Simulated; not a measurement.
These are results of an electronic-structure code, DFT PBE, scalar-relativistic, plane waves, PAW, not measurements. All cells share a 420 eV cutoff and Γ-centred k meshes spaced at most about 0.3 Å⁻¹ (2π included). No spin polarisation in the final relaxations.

Temperature and zero-point effects are left out.

Two relaxed structures of AlB₅N₆:

1.

```
Al B N
1.0
     2.64788    0.00000    0.00000
    -1.32394    2.29313    0.00000
     0.00000    0.00000   27.05237
Al B N
1 5 6
Cartesian
  0.0000 1.5288 0.0000
  1.3239 0.7644 22.4965
  1.3239 0.7644 4.5559
  1.3239 0.7644 13.5262
  0.0000 1.5288 18.0099
  0.0000 1.5288 9.0424
  0.0000 0.0000 22.4961
  0.0000 0.0000 4.5562
  0.0000 0.0000 13.5262
  0.0000 0.0000 18.0100
  0.0000 0.0000 0.0000
  0.0000 0.0000 9.0424
```

2.

```
Al B N
1.0
     2.55113    0.00000    0.00000
    -1.27557    2.20934    0.00000
     0.00000    0.00000   12.53281
Al B N
1 5 6
Direct
  0.00000 0.00000 0.50000
  0.33333 0.66667 0.83829
  0.66667 0.33333 0.67545
  0.33333 0.66667 0.32455
  0.66667 0.33333 0.16171
  0.00000 0.00000 0.00000
  0.00000 0.00000 0.75776
  0.33333 0.66667 0.59930
  0.66667 0.33333 0.40070
  0.00000 0.00000 0.24224
  0.33333 0.66667 0.08081
  0.66667 0.33333 0.91919
```

Question: Which form is favoured at zero pressure, and by what margin per atom?

Answer: Cell 1 is lower, by 1.12 eV/atom. Cell 1 has space group P-6m2 (No. 187), 13.7 Å³/atom and a gap of 3.28 eV on its mesh; cell 2 has Al and B ordered on rock salt sites, space group P-3m1 (No. 164), 5.9 Å³/atom and a gap of 1.14 eV. Counting N atoms around Al and B (those within 1.25 times the shortest such distance or 1.15 times the sum of covalent radii), cell 1 has Al 3, B 3 and cell 2 has Al 6, B 6. In cell 1, Al is surrounded by 3 N at 1.53 Å; B on a site of symmetry 3m has 3 N at 1.53 Å; N on a site of symmetry 3m has 3 B at 1.53 Å; 5 more sites not described. In cell 2, Al is surrounded by 6 N at 1.93 Å; B on a site of symmetry 3m has 6 N at 1.79 Å; N on its first site has 6 B at 1.79–1.80 Å; 4 more sites not described. Both come from invented guesses.

No dispersion correction is applied, so the spacing and binding between layers, chains or molecules are poorly described (P-6m2), and this can change margins and order among such cells. Kohn–Sham gaps at this level usually fall short of measured ones. Cells relaxed within their symmetry can be saddle points.

The flat, three-coordinate form wins clearly over rock salt order, mainly because of boron. Its small size and four valence orbitals suit trigonal or tetrahedral bonding, whereas six nitrogen neighbours stretch B–N to about 1.79 Å and leave each contact weak. Aluminium tolerates octahedral coordination far better, but it is the minority cation.

The layered cell is itself strained. Sharing one in-plane lattice forces Al–N and B–N to the same 1.53 Å, which is severely short for Al–N and somewhat long for B–N. Buckling of the AlN sheet, which the mirror plane forbids, would probably relieve part of this compression.

The layers also lie much farther apart than in hexagonal BN, as expected when dispersion is missing, so the 13.7 Å³/atom is inflated. Interlayer attraction is nevertheless small beside 1.12 eV/atom and is unlikely to reverse this particular order. The preference doesn't establish a stable mixed nitride, since neither tetrahedral structures nor separation into BN and wurtzite AlN was compared.

Cost: of two of the runs behind this (PBE cell relaxation; inputs of 12 atoms), the shorter needed 51 s of wall time and the longer 94 s, on one thread of Intel Xeon at 2.5 GHz (Skylake/Cascade Lake). Launch command: `dft run input.yaml --threads 1 --pin off --max-ram 2560MiB --backend cpu --events-out ev --progress --plain --runs-dir out`. The hosts were shared, and the program was a development build.
